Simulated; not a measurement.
MgF₂ (1T monolayer) was relaxed with 5 functionals, cell and atoms free, the symmetry of the start kept (meshes: PBE 12×12×1, r2SCAN 12×12×1, PBEsol 12×12×1, LDA 12×12×1, HSE06 6×6×1). No spin polarisation. The prototype was imposed, so other structures may be more stable.

The LDA result:
```cif
data_structure
_symmetry_space_group_name_H-M 'P 1'
_symmetry_Int_Tables_number 1
_cell_length_a 3.0251
_cell_length_b 3.0251
_cell_length_c 28.0963
_cell_angle_alpha 90.000
_cell_angle_beta 90.000
_cell_angle_gamma 120.000
_cell_volume 222.68
loop_
_atom_site_label
_atom_site_type_symbol
_atom_site_fract_x
_atom_site_fract_y
_atom_site_fract_z
_atom_site_occupancy
Mg1 Mg 0.00000 0.00000 0.32033 1
F1 F 0.33333 0.66667 0.35319 1
F2 F 0.66667 0.33333 0.28747 1
```
Two periodic directions, a and b.

The sheet's in-plane cell has a = 3.025 Å, b = 3.025 Å (γ = 120.0°), and its outermost atoms lie 1.85 Å apart along the normal. Mg is surrounded by 6 F at 1.98 Å; F is surrounded by 3 Mg at 1.98 Å.

Q: What lattice does r2SCAN give?

A: a = 3.062 Å; the area differs by +2.5 % from LDA's. Around Mg lie 6 F at 2.00 Å; around F lie 3 Mg at 2.00 Å.

Q: What lattice does PBE give?

A: a = 3.110 Å; the area differs by +5.7 % from LDA's. Mg is surrounded by 6 F at 2.03 Å; F is surrounded by 3 Mg at 2.03 Å.

Q: Held at the r2SCAN cell, what mean stress do LDA and PBE find, and does its sign point to their own minimum?

A: Yes. LDA -1.64 N/m, and its relaxed area is -2.4 % from r2SCAN's; PBE +2.03 N/m, and its relaxed area is +3.2 % from r2SCAN's. Compression counts positive, so a positive stress asks for a larger cell.

Wall time of the runs with 3 atoms in the input: LDA single point, 3.6 s; PBE band structure, 4 s; LDA relaxation, 13 s; PBEsol relaxation, 14 s; PBE relaxation, 20 s; r2SCAN relaxation, 28 s; HSE06 relaxation, 3.2 min. They ran on 4 threads (processor not recorded). Launch command: `dft run input.yaml --threads 4 --pin off --max-ram 5529MiB --backend cpu --events-out ev --progress --plain --runs-dir out`. Each time covers all that its run computed. The program was a development build.
